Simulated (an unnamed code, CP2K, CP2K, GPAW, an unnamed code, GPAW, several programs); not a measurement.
# MgZnO2 from cheap methods to r2SCAN

MgZnO2 is computed with 7 methods, from the cheapest up to r2SCAN.

Computed with CP2K, GPAW, the unnamed code (versions at each run) (no spin polarisation, static lattice; gaps from single points on the cell relaxed beforehand with r²SCAN, unless a step's input says otherwise).

## 1. The system as given

Symmetry: R-3m, No. 166, trigonal system. The conventional cell has a = 3.001 Å, b = 3.001 Å, c = 14.625 Å, α = 90.00°, β = 90.00°, γ = 120.00°. Around Mg (site symmetry -3m) lie 6 O at 2.10 Å. Zn (site symmetry -3m) is surrounded by 6 O at 2.14 Å. Around O (site symmetry 3m) lie 3 Mg at 2.10 Å and 3 Zn at 2.14 Å.

Coordinates:

```
CELL_PARAMETERS angstrom
1.50035 0.86622 4.87497
-1.50035 0.86622 4.87497
0.00000 -1.73245 4.87497
ATOMIC_POSITIONS crystal
Mg 0.00000 0.00000 0.00000
Zn 0.50000 0.50000 0.50000
O 0.25225 0.25225 0.25225
O 0.74775 0.74775 0.74775
```

The structure type (ordered alloy on rocksalt lattice) is imposed and need not be the compound's stable one.

## 2. PBE/DZVP (small basis, CP2K 2026.2)

A small atomic basis brings errors of its own in gap and pressure, and the grid adds noise to the pressure.

File run.inp:

```
&GLOBAL
 PROJECT run
 RUN_TYPE ENERGY_FORCE
 PRINT_LEVEL LOW
&END GLOBAL
&FORCE_EVAL
 METHOD QS
 STRESS_TENSOR ANALYTICAL
 &DFT
  BASIS_SET_FILE_NAME BASIS_MOLOPT
  POTENTIAL_FILE_NAME GTH_POTENTIALS
  &QS
   EXTRAPOLATION USE_GUESS
  &END QS
  &MGRID
   CUTOFF 700
   REL_CUTOFF 50
  &END MGRID
  &XC
   &XC_FUNCTIONAL PBE
   &END XC_FUNCTIONAL
  &END XC
  &KPOINTS
   SCHEME MONKHORST-PACK 5 5 5
   SYMMETRY F
   FULL_GRID F
  &END KPOINTS
  &SCF
   ADDED_MOS 10
   EPS_SCF 1e-6
   MAX_SCF 80
   &DIAGONALIZATION
   &END DIAGONALIZATION
   &MIXING
    METHOD BROYDEN_MIXING
    ALPHA 0.3
   &END MIXING
   &SMEAR
    METHOD FERMI_DIRAC
    ELECTRONIC_TEMPERATURE [K] 232
   &END SMEAR
   &PRINT
    &ITERATION_INFO
    &END ITERATION_INFO
   &END PRINT
  &END SCF
  &PRINT
   &BAND_STRUCTURE
    FILE_NAME bands.bs
    ADDED_MOS 6
    &KPOINT_SET
     UNITS B_VECTOR
     SPECIAL_POINT 0.00000000 0.00000000 0.00000000
     NPOINTS 0
    &END KPOINT_SET
    &KPOINT_SET
     UNITS B_VECTOR
     SPECIAL_POINT 0.50000000 0.50000000 0.50000000
     NPOINTS 0
    &END KPOINT_SET
    &KPOINT_SET
     UNITS B_VECTOR
     SPECIAL_POINT 0.81228457 0.18771543 0.50000000
     NPOINTS 0
    &END KPOINT_SET
    &KPOINT_SET
     UNITS B_VECTOR
     SPECIAL_POINT 0.50000000 -0.18771543 0.18771543
     NPOINTS 0
    &END KPOINT_SET
    &KPOINT_SET
     UNITS B_VECTOR
     SPECIAL_POINT 0.50000000 0.00000000 0.00000000
     NPOINTS 0
    &END KPOINT_SET
    &KPOINT_SET
     UNITS B_VECTOR
     SPECIAL_POINT 0.34385772 -0.34385772 0.00000000
     NPOINTS 0
    &END KPOINT_SET
    &KPOINT_SET
     UNITS B_VECTOR
     SPECIAL_POINT 0.65614228 0.00000000 0.34385772
     NPOINTS 0
    &END KPOINT_SET
    &KPOINT_SET
     UNITS B_VECTOR
     SPECIAL_POINT 0.50000000 0.00000000 0.50000000
     NPOINTS 0
    &END KPOINT_SET
    &KPOINT_SET
     UNITS B_VECTOR
     SPECIAL_POINT 0.25000000 0.00000000 0.00000000
     NPOINTS 0
    &END KPOINT_SET
    &KPOINT_SET
     UNITS B_VECTOR
     SPECIAL_POINT 0.00000000 0.25000000 0.00000000
     NPOINTS 0
    &END KPOINT_SET
    &KPOINT_SET
     UNITS B_VECTOR
     SPECIAL_POINT 0.00000000 0.00000000 0.25000000
     NPOINTS 0
    &END KPOINT_SET
    &KPOINT_SET
     UNITS B_VECTOR
     SPECIAL_POINT 0.25000000 0.25000000 0.00000000
     NPOINTS 0
    &END KPOINT_SET
    &KPOINT_SET
     UNITS B_VECTOR
     SPECIAL_POINT 0.25000000 0.00000000 0.25000000
     NPOINTS 0
    &END KPOINT_SET
    &KPOINT_SET
     UNITS B_VECTOR
     SPECIAL_POINT 0.00000000 0.25000000 0.25000000
     NPOINTS 0
    &END KPOINT_SET
    &KPOINT_SET
     UNITS B_VECTOR
     SPECIAL_POINT 0.25000000 0.25000000 0.25000000
     NPOINTS 0
    &END KPOINT_SET
   &END BAND_STRUCTURE
  &END PRINT
 &END DFT
 &SUBSYS
  &CELL
   A 5.17365144 0.00000000 0.00000000
   B 4.30345937 2.87174280 0.00000000
   C 4.30345937 1.30402912 2.55859625
  &END CELL
  &COORD
   SCALED
   Mg 1.00000000 0.00000000 0.00000000
   Zn 0.50000000 0.50000000 0.50000000
   O 0.25225411 0.25225411 0.25225411
   O 0.74774589 0.74774589 0.74774589
  &END COORD
  &KIND Mg
   BASIS_SET DZVP-MOLOPT-SR-GTH
   POTENTIAL GTH-PBE
  &END KIND
  &KIND Zn
   BASIS_SET DZVP-MOLOPT-SR-GTH
   POTENTIAL GTH-PBE
  &END KIND
  &KIND O
   BASIS_SET DZVP-MOLOPT-SR-GTH
   POTENTIAL GTH-PBE
  &END KIND
 &END SUBSYS
 &PRINT
  &STRESS_TENSOR
  &END STRESS_TENSOR
  &FORCES
  &END FORCES
 &END PRINT
&END FORCE_EVAL
```

The run is started by

```
$ cp2k.psmp -i run.inp
```

The log of the run (excerpt; [...] marks lines left out):

```text
[...]
 CP2K| version string:                                       CP2K version 2026.2
[...]
                             - Atoms:                                          4
[...]
                             - Spherical basis functions:                     60
[...]
 Number of electrons:                                                         34
[...]
     1 NoMix/Diag. 0.30E+00     1.84912864      -156.4127577421 -1.56E+02
[...]
    12 Broy./Diag. 0.30E+00     0.00000078      -156.0183787508  1.09E-05
  *** SCF run converged in    12 steps ***
[...]
  Overlap energy of the core charge distribution:               0.00000000009941
  Self energy of the core charge distribution:               -309.04941351379091
  Core Hamiltonian energy:                                     92.88586882345312
  Hartree energy:                                              85.05992828013093
  Exchange-correlation energy:                                -24.91476234068436
  Electronic entropic energy:                                  -0.00000000000000
  Fermi energy:                                                 0.26094348396302
  Total energy:                                              -156.01837875079181
  Total energy (extrapolated to T->0):                       -156.01837875079181
[...]
 ENERGY| Total FORCE_EVAL ( QS ) energy [hartree]           -156.018373795908985
 FORCES| Atomic forces [hartree/bohr]
 FORCES|   Atom     x               y               z               |f|
 FORCES|      1  6.12464552E-09  4.05287065E-08 -3.60249269E-08   5.45699797E-08
 FORCES|      2  4.43446233E-08 -2.79377365E-08  1.35801006E-08   5.41422374E-08
 FORCES|      3  1.62921546E-03  4.93677307E-04  3.02591387E-04   1.72905230E-03
 FORCES|      4 -1.62926431E-03 -4.93689508E-04 -3.02568137E-04   1.72909774E-03
 FORCES| Sum     1.62181759E-09  3.90729156E-10  8.04955101E-10
 FORCES| Total atomic force                                       1.85227274E-09
[...]
```

Hardware: 2 threads of Arm Neoverse V1, shared host.

Gap 2.61 eV; pressure 10.6 GPa.

Further single points at scaled volumes (the reference cell, shape and fractional coordinates held; logs not shown):

| volume (Å³/atom) | energy (meV/atom, from the lowest) |
| --- | --- |
| 8.36 | 177.6 |
| 8.93 | 47.6 |
| 9.50 | 18.7 |
| 10.07 | 0.0 |
| 10.64 | 12.4 |

No fit is made from these points.

## 3. PBE/single-zeta (small basis, GPAW 26.7.0)

File run.py:

```python
import json
from ase import Atoms
from gpaw import GPAW, PW, FermiDirac

atoms = Atoms(['Mg', 'Zn', 'O', 'O'],
              cell=[[1.50034504, 0.86622461, 4.87496553], [-1.50034504, 0.86622461, 4.87496553], [0.0, -1.73244923, 4.87496553]],
              scaled_positions=[[1.0, 0.0, 0.0], [0.5, 0.5, 0.5], [0.252254106, 0.252254106, 0.252254106], [0.747745894, 0.747745894, 0.747745894]],
              pbc=True)
calc = GPAW(mode='lcao', basis='sz(dzp)', h=0.2, xc='PBE', kpts={'size': (6, 6, 6), 'gamma': True},
            occupations=FermiDirac(0.02), maxiter=100, legacy_gpaw=True, txt='gpaw.txt')
atoms.calc = calc
res = {'energy': atoms.get_potential_energy(force_consistent=True)}
res['electrons'] = calc.get_number_of_electrons()
res['k'] = calc.get_ibz_k_points().tolist()
res['levels'] = [calc.get_eigenvalues(kpt=i).tolist() for i in range(len(res['k']))]
points = [[0.0, 0.0, 0.0], [0.5, 0.5, 0.5], [0.812285, 0.187715, 0.5], [0.5, -0.187715, 0.187715], [0.5, 0.0, 0.0], [0.343858, -0.343858, 0.0], [0.656142, 0.0, 0.343858], [0.5, 0.0, 0.5]]
bands = calc.fixed_density(kpts=points, symmetry='off', txt='bands.txt')
res['points'] = [bands.get_eigenvalues(kpt=i).tolist() for i in range(len(points))]
json.dump(res, open('results.json', 'w'))
print('free energy (eV):', round(res['energy'], 5))
```

The run is started by

```
$ python run.py
```

The log of the run (excerpt; [...] marks lines left out):

```text
[...]
    cutoffs:
[...]
  Total Charge: 0.000000
[...]
Number of atoms: 4
[...]
Number of bands in calculation: 25
Number of valence electrons: 34
[...]
iter:   1    -2.213041        c
[...]
iter:   8    -0.661361c       c -4.44c
Converged after 8 iterations.
Dipole moment: (-0.000000, 0.000006, 0.105436) |e|*Ang
Energy contributions relative to reference atoms: (reference = -58392.676144)
Kinetic:        +70.685464
Potential:      -38.190570
External:        +0.000000
XC:             -28.960219
Entropy (-ST):   -0.000000
Local:           -4.196035
SIC:             +0.000000
--------------------------
Free energy:     -0.661361
Extrapolated:    -0.661361
[...]
 Kpt  Band  Eigenvalues  Occupancy
  0    15      5.69543    2.00000
  0    16      7.20754    2.00000
  0    17      8.96892    0.00000
  0    18     13.53097    0.00000
  1    15      5.49542    2.00000
  1    16      7.29583    2.00000
  1    17     10.48293    0.00000
  1    18     14.73542    0.00000
Fermi level: 8.24728
Gap: 1.233 eV
Transition (v -> c):
  (s=0, k=51, n=16, [0.50, 0.00, 0.50]) -> (s=0, k=0, n=17, [0.00, 0.00, 0.00])
Direct/indirect transitions are different
Direct gap: 1.761 eV
Transition at: (s=0, k=0, n=16, [0.00, 0.00, 0.00])
free energy (eV): -0.66136
```

It took 48 s on 1 thread of Arm Neoverse V1, shared host; peak memory 0.17 GiB.

Gap 1.23 eV.

## 4. PBE/SZV (small basis, CP2K 2026.2)

File run.inp:

```
&GLOBAL
 PROJECT run
 RUN_TYPE ENERGY_FORCE
 PRINT_LEVEL LOW
&END GLOBAL
&FORCE_EVAL
 METHOD QS
 STRESS_TENSOR ANALYTICAL
 &DFT
  BASIS_SET_FILE_NAME BASIS_MOLOPT
  POTENTIAL_FILE_NAME GTH_POTENTIALS
  &QS
   EXTRAPOLATION USE_GUESS
  &END QS
  &MGRID
   CUTOFF 700
   REL_CUTOFF 50
  &END MGRID
  &XC
   &XC_FUNCTIONAL PBE
   &END XC_FUNCTIONAL
  &END XC
  &KPOINTS
   SCHEME MONKHORST-PACK 5 5 5
   SYMMETRY F
   FULL_GRID F
  &END KPOINTS
  &SCF
   ADDED_MOS 10
   EPS_SCF 1e-6
   MAX_SCF 80
   &DIAGONALIZATION
   &END DIAGONALIZATION
   &MIXING
    METHOD BROYDEN_MIXING
    ALPHA 0.3
   &END MIXING
   &SMEAR
    METHOD FERMI_DIRAC
    ELECTRONIC_TEMPERATURE [K] 232
   &END SMEAR
   &PRINT
    &ITERATION_INFO
    &END ITERATION_INFO
   &END PRINT
  &END SCF
  &PRINT
   &BAND_STRUCTURE
    FILE_NAME bands.bs
    ADDED_MOS 6
    &KPOINT_SET
     UNITS B_VECTOR
     SPECIAL_POINT 0.00000000 0.00000000 0.00000000
     NPOINTS 0
    &END KPOINT_SET
    &KPOINT_SET
     UNITS B_VECTOR
     SPECIAL_POINT 0.50000000 0.50000000 0.50000000
     NPOINTS 0
    &END KPOINT_SET
    &KPOINT_SET
     UNITS B_VECTOR
     SPECIAL_POINT 0.81228457 0.18771543 0.50000000
     NPOINTS 0
    &END KPOINT_SET
    &KPOINT_SET
     UNITS B_VECTOR
     SPECIAL_POINT 0.50000000 -0.18771543 0.18771543
     NPOINTS 0
    &END KPOINT_SET
    &KPOINT_SET
     UNITS B_VECTOR
     SPECIAL_POINT 0.50000000 0.00000000 0.00000000
     NPOINTS 0
    &END KPOINT_SET
    &KPOINT_SET
     UNITS B_VECTOR
     SPECIAL_POINT 0.34385772 -0.34385772 0.00000000
     NPOINTS 0
    &END KPOINT_SET
    &KPOINT_SET
     UNITS B_VECTOR
     SPECIAL_POINT 0.65614228 0.00000000 0.34385772
     NPOINTS 0
    &END KPOINT_SET
    &KPOINT_SET
     UNITS B_VECTOR
     SPECIAL_POINT 0.50000000 0.00000000 0.50000000
     NPOINTS 0
    &END KPOINT_SET
    &KPOINT_SET
     UNITS B_VECTOR
     SPECIAL_POINT 0.25000000 0.00000000 0.00000000
     NPOINTS 0
    &END KPOINT_SET
    &KPOINT_SET
     UNITS B_VECTOR
     SPECIAL_POINT 0.00000000 0.25000000 0.00000000
     NPOINTS 0
    &END KPOINT_SET
    &KPOINT_SET
     UNITS B_VECTOR
     SPECIAL_POINT 0.00000000 0.00000000 0.25000000
     NPOINTS 0
    &END KPOINT_SET
    &KPOINT_SET
     UNITS B_VECTOR
     SPECIAL_POINT 0.25000000 0.25000000 0.00000000
     NPOINTS 0
    &END KPOINT_SET
    &KPOINT_SET
     UNITS B_VECTOR
     SPECIAL_POINT 0.25000000 0.00000000 0.25000000
     NPOINTS 0
    &END KPOINT_SET
    &KPOINT_SET
     UNITS B_VECTOR
     SPECIAL_POINT 0.00000000 0.25000000 0.25000000
     NPOINTS 0
    &END KPOINT_SET
    &KPOINT_SET
     UNITS B_VECTOR
     SPECIAL_POINT 0.25000000 0.25000000 0.25000000
     NPOINTS 0
    &END KPOINT_SET
   &END BAND_STRUCTURE
  &END PRINT
 &END DFT
 &SUBSYS
  &CELL
   A 5.17365144 0.00000000 0.00000000
   B 4.30345937 2.87174280 0.00000000
   C 4.30345937 1.30402912 2.55859625
  &END CELL
  &COORD
   SCALED
   Mg 1.00000000 0.00000000 0.00000000
   Zn 0.50000000 0.50000000 0.50000000
   O 0.25225411 0.25225411 0.25225411
   O 0.74774589 0.74774589 0.74774589
  &END COORD
  &KIND Mg
   BASIS_SET SZV-MOLOPT-SR-GTH
   POTENTIAL GTH-PBE
  &END KIND
  &KIND Zn
   BASIS_SET SZV-MOLOPT-SR-GTH
   POTENTIAL GTH-PBE
  &END KIND
  &KIND O
   BASIS_SET SZV-MOLOPT-SR-GTH
   POTENTIAL GTH-PBE
  &END KIND
 &END SUBSYS
 &PRINT
  &STRESS_TENSOR
  &END STRESS_TENSOR
  &FORCES
  &END FORCES
 &END PRINT
&END FORCE_EVAL
```

The run is started by

```
$ cp2k.psmp -i run.inp
```

The log of the run:

```text
ge70zw

 CP2K| version string:                                       CP2K version 2026.2
 CP2K|            -lib tblite libvori libbqb
 CP2K| Input file name                                                   run.inp

 GLOBAL| Force Environment number                                              1
 GLOBAL| Cholesky decomposition library                                ScaLAPACK
 GLOBAL| Direct generalized diagonalization requested                          F
 GLOBAL| Matrix multiplication library                                 ScaLAPACK

 GENERATE|  Preliminary Number of Bonds generated:                             0
 GENERATE|  Achieved consistency in connectivity generation.

 *******************************************************************************
 *******************************************************************************
 **                                                                           **
 **     #####                         ##              ##                      **
 **    ##   ##            ##          ##              ##                      **
 **   ##     ##                       ##            ######                    **
 **   ##     ##  ##   ##  ##   #####  ##  ##   ####   ##    #####    #####    **
 **   ##     ##  ##   ##  ##  ##      ## ##   ##      ##   ##   ##  ##   ##   **
 **   ##  ## ##  ##   ##  ##  ##      ####     ###    ##   ######   ######    **
 **    ##  ###   ##   ##  ##  ##      ## ##      ##   ##   ##       ##        **
 **     #######   #####   ##   #####  ##  ##  ####    ##    #####   ##        **
 **           ##                                                    ##        **
 **                                                                           **
 **                                                ... make the atoms dance   **
 **                                                                           **
 **                      J. Chem. Phys. 152, 194103 (2020)                    **
 **                                                                           **
 *******************************************************************************

 *** available. The full set of unoccupied MOs will be used. Use           ***
 *** 'ADDED_MOS -1' to always use all available MOs and to get rid of this ***
 *** warning.                                                              ***

 TOTAL NUMBERS AND MAXIMUM NUMBERS

  Total number of            - Atomic kinds:                                   3
                             - Atoms:                                          4
                             - Shell sets:                                     4
                             - Shells:                                        10
                             - Primitive Cartesian functions:                 23
                             - Cartesian basis functions:                     23
                             - Spherical basis functions:                     22

  Maximum angular momentum of- Orbital basis functions:                        2
                             - Local part of the GTH pseudopotential:          2
                             - Non-local part of the GTH pseudopotential:      4

[... 48 lines left out ...]
  *** SCF run converged in    11 steps ***
[... 8 lines left out ...]
  Core Hamiltonian energy:                                     94.83175231575561
  Hartree energy:                                              83.59556999280481
  Exchange-correlation energy:                                -25.21220731314741
  Electronic entropic energy:                                  -0.00000000000001
  Fermi energy:                                                 0.34704329657341
[... 1 line left out ...]
  Total energy:                                              -155.83429851827850
  Total energy (extrapolated to T->0):                       -155.83429851827850
[... 50 lines left out ...]
 KPOINTS| Special point     1 not specifi     0.250000     0.250000     0.000000
 KPOINTS| Number of k-points in set   13                                       1
 KPOINTS| In units of b-vector [2pi/Bohr]
 KPOINTS| Special point     1 not specifi     0.250000     0.000000     0.250000
 KPOINTS| Number of k-points in set   14                                       1
 KPOINTS| In units of b-vector [2pi/Bohr]
 KPOINTS| Special point     1 not specifi     0.000000     0.250000     0.250000
 KPOINTS| Number of k-points in set   15                                       1
 KPOINTS| In units of b-vector [2pi/Bohr]
 KPOINTS| Special point     1 not specifi     0.250000     0.250000     0.250000

 ENERGY| Total FORCE_EVAL ( QS ) energy [hartree]           -155.834296939569668

 FORCES| Atomic forces [hartree/bohr]
 FORCES|   Atom     x               y               z               |f|
 FORCES|      1  1.10675961E-07 -9.75922483E-08 -5.97974171E-08   1.59214152E-07
 FORCES|      2 -2.79629160E-07  7.71480600E-08  4.72702496E-08   2.93902649E-07
 FORCES|      3  1.31763932E-02  3.99271575E-03  2.44643318E-03   1.39837103E-02
 FORCES|      4 -1.31762244E-02 -3.99269531E-03 -2.44642066E-03   1.39835432E-02
 FORCES| Sum    -1.17505986E-10 -5.53016053E-12 -3.46795205E-12
 FORCES| Total atomic force                                       1.17687153E-10

 STRESS| Analytical stress tensor [bar]
 STRESS|                        x                   y                   z
 STRESS|      x        1.37384956000E+05  -2.77326051698E+04  -1.69924039435E+04
 STRESS|      y       -2.77326051698E+04   2.20496314112E+05  -5.14837679774E+03
 STRESS|      z       -1.69924039435E+04  -5.14837679774E+03   2.25743657411E+05
 STRESS| 1/3 Trace                                             1.94541642508E+05
 STRESS| Determinant                                           6.59264558096E+15

 STRESS| Eigenvectors and eigenvalues of the analytical stress tensor [bar]
 STRESS|                        1                   2                   3
 STRESS| Eigenvalues   1.25825863380E+05   2.28898320164E+05   2.28900743978E+05
 STRESS|      x           0.942261800127     -0.033959058333     -0.333150840279
 STRESS|      y           0.285539160535     -0.438284673011      0.852275737778
 STRESS|      z           0.174957388590      0.898194482148      0.403282263950
```

Gap 1.59 eV; pressure 19.5 GPa.

Further single points at scaled volumes (the reference cell, shape and fractional coordinates held; logs not shown):

| volume (Å³/atom) | energy (meV/atom, from the lowest) |
| --- | --- |
| 8.36 | 297.1 |
| 8.93 | 126.1 |
| 9.50 | 61.0 |
| 10.07 | 13.0 |
| 10.64 | 0.0 |

The lowest point lies at the end of the range, so no fit is made.

[end of part 1 of 2]
